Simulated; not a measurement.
**Relaxing YbSb in the rocksalt type**

First guess:

```yaml
crystal:
  lattice:
    - [0.00000, 3.08020, 3.08020]
    - [3.08020, 0.00000, 3.08020]
    - [3.08020, 3.08020, 0.00000]
  atoms:
    - { symbol: Yb, position: [0.00000, 0.00000, 0.00000] }
    - { symbol: Sb, position: [0.50000, 0.50000, 0.50000] }
```

All numbers below come from an electronic-structure code, DFT, PBE, PAW with the program's default frozen-core files, scalar-relativistic.

Cell and atoms relax within the symmetry of the start on a 9×9×9 k mesh with 0.05 eV Fermi–Dirac smearing.

The start is built from a prototype, known or not as a phase of this compound; the cutoff is 420 eV.

Where the f shell is localised, expect the real compound to differ from this run without U.

No spin–orbit coupling, which matters for the heavy atoms here.

Question: What is the pressure of the first guess?

Answer: 1.75 GPa.

Question: What does it relax to?

Answer: a = 6.239 Å, b = 6.239 Å, c = 6.239 Å, α = 90.00°, β = 90.00°, γ = 90.00° (conventional cell), 30.35 Å³ per atom:
Space group Fm-3m (No. 225). a = 6.239 Å, b = 6.239 Å, c = 6.239 Å, α = 90.00°, β = 90.00°, γ = 90.00°
| atom | site | symmetry | x | y | z |
| --- | --- | --- | --- | --- | --- |
| Yb | 4a | m-3m | 0.0000 | 0.0000 | 0.0000 |
| Sb | 4b | m-3m | 0.5000 | 0.0000 | 0.0000 |

Question: How much energy does the relaxation release?

Answer: 6 meV/atom.

Run time: the run behind this (2 atoms in its input) took 11 s on one thread of Arm Neoverse V1, with a peak memory of 0.37 GiB. The command was `dft run input.yaml --threads 1 --pin off --max-ram 2048MiB --backend cpu --events-out ev --progress --plain --runs-dir out`. The host was shared, so the time is rough. The program was a development build.
